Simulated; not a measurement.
The calculation used DFT PBE, scalar-relativistic, plane waves, PAW. All cells share a 420 eV cutoff and Γ-centred k meshes spaced about 0.3 Å⁻¹ or finer (0.25 for metals, 2π included). Collinear spin where magnetic atoms keep a moment.

Structures of Zr₂In₃, relaxed with PBE:

A. (ferromagnetic moments up to 0.3 μB)

```cif
data_structure
_symmetry_space_group_name_H-M 'R-3m:H'
_symmetry_Int_Tables_number 166
_cell_length_a 5.9091
_cell_length_b 5.9091
_cell_length_c 11.9881
_cell_angle_alpha 90.000
_cell_angle_beta 90.000
_cell_angle_gamma 120.000
_cell_volume 362.51
loop_
_atom_site_label
_atom_site_type_symbol
_atom_site_symmetry_multiplicity
_atom_site_Wyckoff_symbol
_atom_site_fract_x
_atom_site_fract_y
_atom_site_fract_z
_atom_site_occupancy
Zr1 Zr 6 c 0.33333 0.66667 0.54839 1
In1 In 9 e 0.50000 0.50000 0.00000 1
```

B. (ferromagnetic moments up to 0.3 μB)

```cif
data_structure
_symmetry_space_group_name_H-M 'P-3m1'
_symmetry_Int_Tables_number 164
_cell_length_a 4.9468
_cell_length_b 4.9468
_cell_length_c 6.1241
_cell_angle_alpha 90.000
_cell_angle_beta 90.000
_cell_angle_gamma 120.000
_cell_volume 129.78
loop_
_atom_site_label
_atom_site_type_symbol
_atom_site_symmetry_multiplicity
_atom_site_Wyckoff_symbol
_atom_site_fract_x
_atom_site_fract_y
_atom_site_fract_z
_atom_site_occupancy
Zr1 Zr 2 d 0.33333 0.66667 0.13411 1
In1 In 2 d 0.33333 0.66667 0.62792 1
In2 In 1 a 0.00000 0.00000 0.00000 1
```

With PBE the energies per atom relative to A are: B −18 meV.

Task: Does r2SCAN, as single points on these cells at 500 eV, keep the order?

Result: Two of them come within 10 meV/atom on cells that aren't relaxed at this level, so their order isn't resolved.

```
cell  group  coarse PBE screen (meV/atom, to 10)  PBE, fine mesh (meV/atom)  r2SCAN at the PBE cell (meV/atom)  r2SCAN pressure (GPa)  gap PBE (eV)  gap r2SCAN (eV)
   A   R-3m                                    0                          0                                  0                   -1.1          0.00             0.00
   B  P-3m1                                  -30                        -18                                 -6                   -1.0          0.00             0.00
```

Energies count from A, gaps are read on the mesh, and pressure is positive in compression.

The k mesh leaves some 4 meV/atom of noise in the energy of each metallic cell. Cells relaxed within their symmetry can be saddle points.

Wall time of the runs with 5 atoms in the input, where recorded: r2SCAN single point (2 runs), 4 min each; PBE cell relaxation (2 runs), 6.5 to 7.8 min each. They ran on one thread of Intel Xeon at 2.5 GHz (Skylake/Cascade Lake). Launch command: `dft run input.yaml --threads 1 --pin off --max-ram 2560MiB --backend cpu --events-out ev --progress --plain --runs-dir out`. The times give a sense of scale, and aren't a controlled comparison. The hosts were shared, and the program was a development build.
